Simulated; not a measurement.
## Two states of Mn₄I₇Br

```xyz
12
Lattice="8.1975 0.1891 -0.0868 -3.9350 6.9127 -0.1008 -0.0711 -0.1365 6.9189" Properties=species:S:1:pos:R:3 pbc="T T T"
Mn   -0.0480    0.1872    0.2071
Mn   -2.0125    3.6004    0.0030
Mn    0.1068    6.9794   -0.0367
Mn    2.3884    3.8236   -0.0158
I     0.1755    2.3815    1.7597
I    -1.7774    5.8380    1.8773
I     4.2543    2.5539    1.6601
I     2.3602    5.8757    1.4766
Br    2.2983    1.1552    4.9851
I     0.1003    4.4167    5.1231
I     6.1013    1.1341    5.1042
I     4.3721    4.9092    5.0932
```

Single point with r2SCAN. Cutoff 500 eV, PAW datasets, 3×3×3 Γ-centred k mesh, fermi-dirac filling (width 0.1 eV).

State A: Mn1 up, Mn2 down, Mn3 down, Mn4 up (collinear spin). State B: Mn1 up, Mn2 down, Mn3 up, Mn4 down (collinear spin).

Question: Compare the two self-consistent states.

Answer: State B is lower by 1.3 meV an atom at zero smearing.

| state | free energy (meV/atom) | largest moment in a small sphere (μB) | net moment (μB/cell) | gap on mesh (eV) | pressure (GPa) | largest force (eV/Å) |
| --- | --- | --- | --- | --- | --- | --- |
| A | 1.3 | 4.58 | 0.00 | 2.24 | 0.1 | 2.05 |
| B | 0.0 | 4.58 | 0.00 | 2.22 | 0.0 | 1.96 |

Origin: a cell with a point defect, so it need not be a known compound. Caveats: an odd or shifted mesh can miss the band edges, so this level's true gap may be smaller; no spin-orbit coupling, which can shift this gap by tenths of an eV; atoms or cell far from equilibrium.

Time and hardware: of two timed runs behind this (inputs of 12 atoms), the shorter needed 2.9 min of wall time and the longer 4.1 min, on 2 threads (processor not recorded). The program was a development build.
